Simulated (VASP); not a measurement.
# BN₂H₅: training a force field on the fly

BN₂H₅, molecule in box, 8 atoms in the cell. PBE, machine-learned force field trained on the fly; PAW potentials N, B, H (PBE set).

## Input

INCAR.step1:
```
PREC = Normal ; ENCUT = 400
EDIFF = 1E-5 ; LREAL = False
ALGO = Fast ; NELMIN = 4
NELM = 100 ; ISYM = 0
ISMEAR = 0 ; SIGMA = 0.05
LWAVE = False ; LCHARG = False
IBRION = 0 ; ISIF = 2
TEBEG = 300 ; POTIM = 0.7
RANDOM_SEED = 270982 0 0 ; MDALGO = 1
ANDERSEN_PROB = 0.1 ; NSW = 160
ML_LMLFF = True ; ML_MODE = train
ML_CTIFOR = 1E-6 ; ML_WTSIF = 1E-10
ML_NMDINT = 1 ; ML_ICRITERIA = 0
```

INCAR.step2:
```
PREC = Normal ; ENCUT = 400
EDIFF = 1E-5 ; LREAL = False
ALGO = Fast ; NELMIN = 4
NELM = 100 ; ISYM = 0
ISMEAR = 0 ; SIGMA = 0.05
LWAVE = False ; LCHARG = False
IBRION = 0 ; ISIF = 2
TEBEG = 180 ; POTIM = 0.7
RANDOM_SEED = 817945 0 0 ; MDALGO = 3
LANGEVIN_GAMMA = 10 10 10 ; NSW = 2000
TEEND = 375 ; ML_LMLFF = True
ML_MODE = train ; ML_CTIFOR = 0.02
ML_WTSIF = 1E-10 ; ML_NMDINT = 2
```

INCAR.step3:
```
PREC = Normal ; ENCUT = 400
EDIFF = 1E-5 ; LREAL = False
ALGO = Fast ; NELMIN = 4
NELM = 100 ; ISYM = 0
ISMEAR = 0 ; SIGMA = 0.05
LWAVE = False ; LCHARG = False
ML_LMLFF = True ; ML_MODE = refit
ML_WTSIF = 1E-10
```

INCAR.step4:
```
PREC = Normal ; ENCUT = 400
ISYM = 0 ; ISMEAR = 0
SIGMA = 0.05 ; LWAVE = False
LCHARG = False ; ML_LMLFF = True
ML_MODE = run ; NWRITE = 2
IBRION = -1 ; NSW = 0
```

INCAR.step5:
```
PREC = Normal ; ENCUT = 400
EDIFF = 1E-5 ; LREAL = False
ALGO = Fast ; NELMIN = 4
NELM = 100 ; ISYM = 0
ISMEAR = 0 ; SIGMA = 0.05
LWAVE = False ; LCHARG = False
```

INCAR.step6:
```
PREC = Normal ; ENCUT = 400
ISYM = 0 ; ISMEAR = 0
SIGMA = 0.05 ; LWAVE = False
LCHARG = False ; ML_LMLFF = True
ML_MODE = run ; NWRITE = 0
IBRION = 2 ; NSW = 300
EDIFFG = -2E-4 ; ISIF = 2
```

KPOINTS:
```
k-points
0
Gamma
  1 1 1
```

POSCAR.step1:
```
BH5N2
1.0
    9.5000000000      0.0000000000      0.0000000000
    0.0000000000      9.5000000000      0.0000000000
    0.0000000000      0.0000000000      9.0000000000
N B H
2 1 5
Direct
    0.3846368400      0.5711789500      0.4405722200
    0.5761315900      0.4278421100      0.5497388900
    0.5072894700      0.5575052600      0.5274166600
    0.3366579000      0.4910736900      0.3880944500
    0.3369631500      0.6642736900      0.4258388900
    0.5552368400      0.6608736800      0.5849166600
    0.6633421000      0.4199894700      0.6119055500
    0.5442157900      0.3357263100      0.5064277800
```

Commands (each step's output is kept before the next begins):
```
cat potpaw_PBE.64/N/POTCAR potpaw_PBE.64/B/POTCAR potpaw_PBE.64/H/POTCAR > POTCAR
cp INCAR.step1 INCAR
cp POSCAR.step1 POSCAR
mpirun -np 4 vasp_gam > vasp.out
cp ML_ABN ../ML_AB
cp CONTCAR POSCAR
cp ../ML_AB ML_AB
cp INCAR.step2 INCAR
mpirun -np 4 vasp_gam > vasp.out
cp ML_ABN ../ML_AB
cp CONTCAR POSCAR
cp ../ML_AB ML_AB
cp INCAR.step3 INCAR
mpirun -np 4 vasp_gam > vasp.out
cp ML_FFN ../ML_FF
cp ../ML_FF ML_FF
rm ML_AB
cp INCAR.step4 INCAR
mpirun -np 4 vasp_gam > vasp.out
cp INCAR.step5 INCAR
mpirun -np 4 vasp_gam > vasp.out
cp INCAR.step6 INCAR
cp POSCAR.step1 POSCAR
mpirun -np 4 vasp_gam > vasp.out
cp CONTCAR ../POSCAR.min
cp CONTCAR POSCAR
cp INCAR.step5 INCAR
mpirun -np 4 vasp_gam > vasp.out
cp INCAR.step4 INCAR
mpirun -np 4 vasp_gam > vasp.out
```

## Result

- Force error of the fit (eV/Å): 0.007
- Energy error of the fit (eV/atom): 0.0001
- DFT steps: 337

The training runs are MD at 180 to 375 K, 1.5 ps in all.

Between the last frame of the training run and the structure relaxed on the force field, the force field gives 0.159 eV and DFT 0.158 eV.

ML_LOGFILE.step1:
```
# STATUS This line describes the overall status of each step.
# STATUS
# STATUS nstep ..... MD time step or input structure counter
# STATUS state ..... One-word description of step action
# STATUS             - "accurate"  (1) : Errors are low, force field is used
# STATUS             - "threshold" (2) : Errors exceeded threshold, structure is sampled from ab initio
# STATUS             - "learning"  (3) : Stored configurations are used for training force field
# STATUS             - "critical"  (4) : Errors are high, ab initio sampling and learning is enforced
# STATUS             - "predict"   (5) : Force field is used in prediction mode only, no error checking
# STATUS             - "predfast"  (6) : Prediction mode only, no error checking, no error estimates
# STATUS             - "interval"  (7) : Errors exceeded threshold, but too close to last sampling (ML_NMDINT)
# STATUS is ........ Integer representation of above one-word description (integer in parenthesis)
# STATUS doabin .... Perform ab initio calculation (T/F)
# STATUS iff ....... Force field available (T/F, False after startup hints to possible convergence problems)
[... 34 lines left out ...]
BEEF                  157   8.10844123E-06   9.15348629E-03   4.12229240E-03   1.00000000E-06   4.37543536E-02   2.61436250E-02
BEEF                  158   8.01173161E-06   9.94930778E-03   4.34862942E-03   1.00000000E-06   4.34179632E-02   2.68655060E-02
BEEF                  159   8.61479590E-06   1.07342986E-02   4.85386896E-03   1.00000000E-06   4.66098557E-02   2.91836063E-02
BEEF                  160   9.20982718E-06   1.16010903E-02   5.30637071E-03   1.00000000E-06   4.92362620E-02   3.08484803E-02
ERR                   157   1.52572258E-04   1.65769845E-02   2.02575999E+00
ERR                   158   1.54381195E-04   1.67678893E-02   2.02743580E+00
ERR                   159   1.51412622E-04   1.72983685E-02   2.02579585E+00
ERR                   160   1.43151272E-04   1.74530207E-02   2.02626961E+00
```

ML_LOGFILE.step2:
```
# STATUS This line describes the overall status of each step.
# STATUS
# STATUS nstep ..... MD time step or input structure counter
# STATUS state ..... One-word description of step action
# STATUS             - "accurate"  (1) : Errors are low, force field is used
# STATUS             - "threshold" (2) : Errors exceeded threshold, structure is sampled from ab initio
# STATUS             - "learning"  (3) : Stored configurations are used for training force field
# STATUS             - "critical"  (4) : Errors are high, ab initio sampling and learning is enforced
# STATUS             - "predict"   (5) : Force field is used in prediction mode only, no error checking
# STATUS             - "predfast"  (6) : Prediction mode only, no error checking, no error estimates
# STATUS             - "interval"  (7) : Errors exceeded threshold, but too close to last sampling (ML_NMDINT)
# STATUS is ........ Integer representation of above one-word description (integer in parenthesis)
# STATUS doabin .... Perform ab initio calculation (T/F)
# STATUS iff ....... Force field available (T/F, False after startup hints to possible convergence problems)
[... 34 lines left out ...]
BEEF                 1997   1.04350230E-05   6.44432774E-03   3.18318902E-03   9.43764531E-03   3.65923181E-02   2.06069717E-02
BEEF                 1998   1.04357794E-05   6.48744877E-03   3.21843912E-03   9.43764531E-03   3.63416671E-02   2.06693720E-02
BEEF                 1999   1.06255601E-05   6.82879278E-03   3.35545198E-03   9.43764531E-03   3.64951729E-02   2.10631110E-02
BEEF                 2000   1.07863284E-05   7.39397717E-03   3.49716029E-03   9.33219799E-03   3.71558713E-02   2.15764479E-02
ERR                  1865   1.75511285E-04   1.86067193E-02   1.99540479E+00
ERR                  1899   1.73912340E-04   1.83647112E-02   1.99336524E+00
ERR                  1921   1.71628797E-04   1.84522512E-02   1.99276228E+00
ERR                  2000   1.71747989E-04   1.84748197E-02   1.99047485E+00
```

ML_LOGFILE.step3:
```
# STATUS This line describes the overall status of each step.
# STATUS
# STATUS nstep ..... MD time step or input structure counter
# STATUS state ..... One-word description of step action
# STATUS             - "accurate"  (1) : Errors are low, force field is used
# STATUS             - "threshold" (2) : Errors exceeded threshold, structure is sampled from ab initio
# STATUS             - "learning"  (3) : Stored configurations are used for training force field
# STATUS             - "critical"  (4) : Errors are high, ab initio sampling and learning is enforced
# STATUS             - "predict"   (5) : Force field is used in prediction mode only, no error checking
# STATUS             - "predfast"  (6) : Prediction mode only, no error checking, no error estimates
# STATUS             - "interval"  (7) : Errors exceeded threshold, but too close to last sampling (ML_NMDINT)
# STATUS is ........ Integer representation of above one-word description (integer in parenthesis)
# STATUS doabin .... Perform ab initio calculation (T/F)
# STATUS iff ....... Force field available (T/F, False after startup hints to possible convergence problems)
[... 20 lines left out ...]
# BEEF bee_ave_stress ... Bayesian error estimate of stresses (average) (kB)
# BEEF              nstep       bee_energy    bee_max_force    bee_ave_force        threshold   bee_max_stress   bee_ave_stress
# BEEF                  2                3                4                5                6                7                8
# SPRSC This line shows the results of sparsification regarding the number
# SPRSC of reference structures and local reference configurations.
# SPRSC
STATUS                  0  learning  3      T      F         0         0
STATUS                  1  accurate  1      F      T         1         1
SPRSC                   0       336       336 N        223       223 B        116       116 H        528       528
ERR                     0   8.21928877E-05   6.89562818E-03   1.96785289E+00
```

Limits: the nuclei move classically.

VASP 6.6.1 took 749 s on 4 cores (AMD EPYC 7R13 (Zen 3)), a shared host.
